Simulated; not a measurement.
Computed with an electronic-structure code, DFT PBE, scalar-relativistic, plane waves, PAW. Cutoff 420 eV, Γ-centred meshes of about 0.25 Å⁻¹ or finer for metals and 0.3 Å⁻¹ for insulators (2π included), Gaussian smearing. No spin polarisation.

These are static total energies at zero pressure.

Compare these two cells of Mg4CdS3, each relaxed at this level.

A.

```
CELL_PARAMETERS angstrom
3.62919 0.00000 0.00000
-1.81460 3.14297 0.00000
0.00000 0.00000 13.91122
ATOMIC_POSITIONS crystal
Mg 0.33333 0.66667 0.60912
Mg 0.66667 0.33333 0.39088
Mg 0.66667 0.33333 0.16653
Mg 0.33333 0.66667 0.83347
Cd 0.00000 0.00000 0.00000
S 0.66667 0.33333 0.72131
S 0.33333 0.66667 0.27869
S 0.00000 0.00000 0.50000
```

B.

```
CELL_PARAMETERS angstrom
3.60699 0.00000 0.00000
0.00000 3.60991 0.00000
0.00000 0.00000 14.20596
ATOMIC_POSITIONS crystal
Mg 0.00000 0.00000 0.66905
Mg 0.50000 0.00000 0.15545
Mg 0.50000 0.50000 0.82427
Mg 0.00000 0.50000 0.31730
Cd 0.00000 0.00000 0.91341
S 0.50000 0.00000 0.33777
S 0.50000 0.50000 0.64548
S 0.00000 0.50000 0.13727
```

Question: Which form is favoured at zero pressure, and by what margin per atom?

Answer: A is lower, by 141 meV/atom. A has space group P-3m1 (No. 164), 19.8 Å³/atom and no gap on its mesh; B has space group Pmm2 (No. 25), 23.1 Å³/atom and no gap. Counting S atoms around Cd and Mg (those within 1.25 times the shortest such distance or 1.15 times the sum of covalent radii; the shortest distance is added where it is long for a bond; a slash parts the counts of unlike sites), A has Mg 3/6, Cd 6 from 4.4 Å and B has Mg 1/4/5, Cd 2 from 3.7 Å. In A, around Mg on its first site lie 6 S at 2.59–2.61 Å; Cd has 6 Mg at 3.12 Å and 6 Cd at 3.63 Å; S on a site of symmetry 3m has 6 Mg at 2.61 Å; 2 more sites not described. In B, around Mg on its first site lie 4 S at 2.57 Å; around Cd lie 4 Mg at 2.85 Å; S on its first site is surrounded by 5 Mg at 2.57–2.59 Å; 5 more sites not described. Both come from trial cells of a structure search.

No dispersion correction is applied, so the spacing and binding between layers, chains or molecules are poorly described (Pmm2), and this can change margins and order among such cells. The zero gap of P-3m1 may come from the functional, which often closes small gaps, or the cell may be a true semimetal. With atoms moved at random, A came back. B had no clear such test and can be a saddle point.

The preference for A probably comes from how well it accommodates magnesium and sulfur. Its first Mg site has six S neighbours at 2.59–2.61 Å, much as in rock-salt MgS, whereas the Mg sites of B have at most five, and one has only a single S. B therefore gives up Mg–S attraction and packs more loosely, at 23.1 against 19.8 Å³/atom. As A is both lower in energy and denser, moderate compression should widen its lead over B.

In neither cell is Cd bonded to sulfur; its close neighbours are Mg. This fits the electron count: four Mg supply more electrons than three sulfide ions can take up, so Cd is not the usual divalent cation, and the surplus probably occupies Mg–Cd states of largely s and p character. A is thus better seen as an intergrowth of magnesium sulfide with a Mg–Cd intermetallic layer than as a mixed sulfide. The comparison doesn't show whether it would resist separation into MgS and a Mg–Cd alloy.

Wall times, where recorded: PBE cell relaxation (2 runs, 8 atoms), 2.1 to 16 min each on one thread; PBE phonon run, 19 min on 3 threads. They ran on Arm Neoverse V2. Launch command of the longest: `dft run input.yaml --threads 3 --pin off --max-ram 7680MiB --backend cpu --events-out ev --progress --plain --runs-dir out`. The times give a sense of scale, and aren't a controlled comparison. The hosts were shared, and the program was a development build.
